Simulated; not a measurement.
**CrGe: relaxed-ion elastic tensor**

These are results of an electronic-structure code, DFT PBE, scalar-relativistic, plane waves, PAW, not measurements. Settings: 420 eV plane-wave cutoff, Γ-centred 12×12×8 mesh, Gaussian smearing of 0.10 eV. No spin polarisation.

Relaxed structure:
```yaml
crystal:
  lattice:
    - [3.13677, 0.00000, 0.00000]
    - [0.00000, 3.13677, 0.00000]
    - [0.00000, 0.00000, 5.40680]
  atoms:
    - { symbol: Cr, position: [0.50000, 0.00000, 0.36642] }
    - { symbol: Cr, position: [0.00000, 0.50000, 0.63358] }
    - { symbol: Ge, position: [0.50000, 0.00000, 0.85181] }
    - { symbol: Ge, position: [0.00000, 0.50000, 0.14819] }
```

The cell was found from a structure generator's guess, not taken from experiment. In a metal, frequencies and elastic constants depend on the k mesh and the smearing, soft modes and shear constants most.

(1) Give the relaxed-ion elastic constants (GPa, Voigt order xx yy zz yz xz xy, on the Cartesian axes of the cell above).

(2) Is the crystal stable against homogeneous strain?

(3) And the moduli of a polycrystal (Hill averages)?

Answers

(1)
```
245.5 143.0 131.7   0.0   0.0   0.0
143.0 245.5 131.7   0.0   0.0   0.0
131.7 131.7 216.6   0.0   0.0   0.0
  0.0   0.0   0.0 133.8   0.0   0.0
  0.0   0.0   0.0   0.0 133.8   0.0
  0.0   0.0   0.0   0.0   0.0 163.6
```

(2) Yes: the least eigenvalue of the tensor is 97.5 GPa.

(3) B = 168 GPa, G = 94 GPa, E = 238 GPa, ν = 0.26.

The PBE elastic-constant run behind this (4 atoms in its input) needed 4.5 min on one thread of AMD EPYC 9R45 (Zen 5), with a peak memory of 0.85 GiB. Launch command: `dft run input.yaml --threads 1 --pin off --max-ram 2560MiB --backend cpu --events-out ev --progress --plain --runs-dir out`. The host was shared, so the time is rough. The program was a development build.
